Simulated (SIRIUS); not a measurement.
TePt:

```
Te Pt
1.0
     0.00000    2.87303    2.87303
     2.87303    0.00000    2.87303
     2.87303    2.87303    0.00000
Te Pt
1 1
Direct
  0.75000 0.75000 0.75000
  0.00000 0.00000 0.00000
```

The cell was built by a generator and needn't be a form met in nature.

Base run:

* Program: SIRIUS 7.10.0
* Functional: PBEint
* Potentials or basis: PseudoDojo 0.4.1 PBE standard (scalar relativistic)
* Cutoff: 1152 eV
* Density cutoff: 4606 eV
* k mesh: 7 × 7 × 7
* Occupations: fermi-dirac, width 0.05 eV
* Spin: no spin polarisation

Its results: band gap on the k mesh none (metal or under the smearing width); pressure 15.4 GPa.

Question: The run is repeated on the same cell with these changes: functional from PBEint to AM05; libxc names from ["XC_GGA_X_PBEINT", "XC_GGA_C_PBEINT"] to ["XC_GGA_X_AM05", "XC_GGA_C_AM05"]. What comes out?

Answer: Band gap on the k mesh none (metal or under the smearing width); pressure 14.4 GPa.

Caveats: the potentials were made for another functional, which shifts forces and pressure.

Wall time of the runs with 2 atoms in the input: PBEint single point, 43 s; AM05 single point, 44 s. They ran on one thread of Arm Neoverse V2. This isn't a like-for-like benchmark. The hosts were shared with other jobs.
